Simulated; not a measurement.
CdTe in the wurtzite structure, relaxed with r2SCAN: 3 runs in a plane-wave code, each a calculation of independent-particle optics. The symmetry is P6_3mc (No. 186, hexagonal); conventional cell a = 4.634 Å, c = 7.596 Å, 35.32 Å³ an atom. Cd has 4 Te at 2.84 Å; Te has 4 Cd at 2.84 Å. No spin polarisation and no zero-point or thermal motion; the cell was built from a prototype and may be hypothetical.

```yaml
crystal:
  lattice:
    - [4.63411, 0.00000, 0.00000]
    - [-2.31705, 4.01326, 0.00000]
    - [0.00000, 0.00000, 7.59631]
  atoms:
    - { symbol: Cd, position: [0.33333, 0.66667, 0.00027] }
    - { symbol: Cd, position: [0.66667, 0.33333, 0.50027] }
    - { symbol: Te, position: [0.33333, 0.66667, 0.37473] }
    - { symbol: Te, position: [0.66667, 0.33333, 0.87473] }
```

On meshes this coarse, single peaks can be features of the mesh. No local fields, no excitons; the zone sum runs over the cells of the mesh, and ε∞ includes the bands left out of the spectrum. Up to four peaks are listed, those above 15 % of the tallest and inside the complete range; the four can differ from row to row.

```tsv
functional	k mesh	broadening (eV)	scissors (eV)	range (eV)	direct gap on the mesh before scissors (eV)	ε∞ xx	ε∞ yy	ε∞ zz	complete up to (eV)	tallest peaks of mean ε₂ (eV)
PBE	6×6×4	0.1	0.00	0–12	0.70	8.98	8.98	9.03	12.0	3.35 3.65 4.15 5.20
r2SCAN	6×6×4	0.1	0.00	0–12	1.21	7.46	7.46	7.54	12.0	4.05 5.60 6.55 7.95
PBE	6×6×4	0.1	0.85 (to HSE06)	0–12	0.70	7.41	7.41	7.46	12.0	4.20 4.50 5.00 6.05
```

Spin-orbit coupling is left out, which matters wherever the heavy atoms make up the band edges.

Cost: 3 timed runs behind this (inputs of 4 atoms) took 2.4 to 3.2 min of wall time each, on 4 threads of Arm Neoverse V2. Launch command: `dft run input.yaml --threads 4 --pin off --max-ram 3686MiB --backend cpu --events-out ev --progress --plain --runs-dir out`. The hosts were shared, so the times are rough. The program was a development build.
